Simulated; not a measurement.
A free-standing honeycomb monolayer of PbTe, relaxed with r2SCAN. The sheet's in-plane cell has a = 4.288 Å, b = 4.288 Å (γ = 120.0°), and its outermost atoms lie 1.68 Å apart along the normal. Pb is surrounded by 3 Te at 2.99 Å; Te is surrounded by 3 Pb at 2.99 Å.

```cif
data_structure
_symmetry_space_group_name_H-M 'P 1'
_symmetry_Int_Tables_number 1
_cell_length_a 4.2878
_cell_length_b 4.2878
_cell_length_c 27.1582
_cell_angle_alpha 90.000
_cell_angle_beta 90.000
_cell_angle_gamma 120.000
_cell_volume 432.41
loop_
_atom_site_label
_atom_site_type_symbol
_atom_site_fract_x
_atom_site_fract_y
_atom_site_fract_z
_atom_site_occupancy
Pb1 Pb 0.33333 0.66667 0.27105 1
Te1 Te 0.66667 0.33333 0.33282 1
```
Periodic in the plane only; c spans the vacuum.

The questions ask for values computed with a PAW code on this geometry. The cell comes from a prototype generator: it can be a known phase or a hypothetical one. No magnetic order is allowed.

Given (12×12×1 mesh): The LDA gap is direct at Γ: 1.57 eV.

Task: What does r2SCANh give for the gap (6×6×1 mesh)?

Result: r2SCANh gives a direct gap of 2.47 eV at Γ. The gap differs by +0.90 eV from LDA's.

Task: How does the gap change from LDA to HSE06+SOC (6×6×1)?

Result: The HSE06+SOC gap is direct at Γ: 1.66 eV. Spin-orbit coupling itself accounts for -0.60 eV. The gap differs by +0.09 eV from LDA's.

Task: Estimate the gap with PBE0 on 6×6×1.

Result: The PBE0 gap is direct at Γ: 2.88 eV. The gap differs by +1.31 eV from LDA's.

Task: Order these levels by the gap that they give, smallest first.
A. r2SCAN
B. LDA
C. r2SCAN0
D. r2SCANh
E. PBE0
F. HSE06
G. PBE

Result: B (1.57 eV), G (1.66 eV), A (2.05 eV), F (2.26 eV), D (2.47 eV), E (2.88 eV), C (3.12 eV).

Only the levels marked +SOC include spin-orbit coupling.

The meshes of the hybrids are coarse, so their gaps aren't converged to the digits shown.

Cost: 10 timed runs behind this (inputs of 2 atoms) took 8 to 74 s of wall time each (median 52 s), on 2 threads of AMD EPYC 7R13 (Zen 3), plus one NVIDIA H100 GPU for 7 of the runs. Among them: LDA single point, 8 s on 2 threads; r2SCAN relaxation, 38 s on one NVIDIA H100 GPU, with 2 threads; r2SCANh single point, 57 s on one NVIDIA H100 GPU, with 2 threads; PBE0 single point, 67 s on one NVIDIA H100 GPU, with 2 threads. The times give a sense of scale, and aren't a controlled comparison. The hosts were shared, and the program was a development build.
